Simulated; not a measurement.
# Sn₃GeP, before and after

The guess for Sn₃GeP was made by a generator: random cell by space group and Wyckoff sites (P4/mmm, No. 123). Lengths were set from tabulated atomic sizes, so they are only a guess.

start:

Space group P4/mmm (No. 123). a = 4.151 Å, b = 4.151 Å, c = 7.598 Å, α = 90.00°, β = 90.00°, γ = 90.00°
```
atom  site  symmetry       x       y       z
  Sn    2h       4mm  0.5000  0.5000  0.7593
  Sn    1a     4/mmm  0.0000  0.0000  0.0000
  Ge    1b     4/mmm  0.0000  0.0000  0.5000
   P    1d     4/mmm  0.5000  0.5000  0.5000
```

Method: DFT PBE, scalar-relativistic, plane waves, PAW. Cutoff 420 eV, Gaussian smearing, Γ-centred meshes. Cell and atoms relax first on a coarse mesh, the cell is then made exact in the group found at 0.06 to 0.08 Å, and last on a converged mesh; the steps can't lower the symmetry of their start. No spin polarisation.

end:

Space group P4/mmm (No. 123). a = 3.624 Å, b = 3.624 Å, c = 9.652 Å, α = 90.00°, β = 90.00°, γ = 90.00°
| atom | site | symmetry | x | y | z |
| --- | --- | --- | --- | --- | --- |
| Sn | 2h | 4mm | 0.5000 | 0.5000 | 0.7847 |
| Sn | 1a | 4/mmm | 0.0000 | 0.0000 | 0.0000 |
| Ge | 1b | 4/mmm | 0.0000 | 0.0000 | 0.5000 |
| P | 1d | 4/mmm | 0.5000 | 0.5000 | 0.5000 |

The symmetry stays P4/mmm (No. 123). The volume per atom shrinks by 3.2 %, from 26.2 to 25.3 Å³. The shortest distance goes from 1.97 Å (Sn–P) to 2.56 Å (Ge–P). The ratio c/a of the conventional cell changes by a factor of 1.46.

```
Volume per atom                          : 25.35 Å³
Density                                  : 6.02 g/cm³
Energy over the elements                 : +0.20 eV/atom
Gap on the 8×8×4 mesh of the 5-atom cell : 0 eV (a metal)
```

Energies over the elements count from the elements' standard structures at the same level, with no fitted energy shifts. The references include grey tin and black phosphorus. The separate elements lie lower, so it is unstable against them.

The last run used Gaussian smearing of 0.10 eV. The cell is a metal run without spin; a magnetic state may lie lower. The reference form of P is held partly by dispersion forces, which this level lacks. A structure relaxed within its symmetry needn't be a true minimum. Another cell of the same search, in R3m, lies 116 meV/atom lower, so this cell isn't the stable form at this level.

Cost: 3 of the runs behind this (PBE cell relaxation; inputs of 5 atoms) took 20 s to 13 min of wall time each, on one thread of Intel Xeon 6975P-C (Granite Rapids). Launch command: `dft run input.yaml --threads 1 --pin off --max-ram 2560MiB --backend cpu --events-out ev --progress --plain --runs-dir out`. The hosts were shared, so the times are rough. The program was a development build.
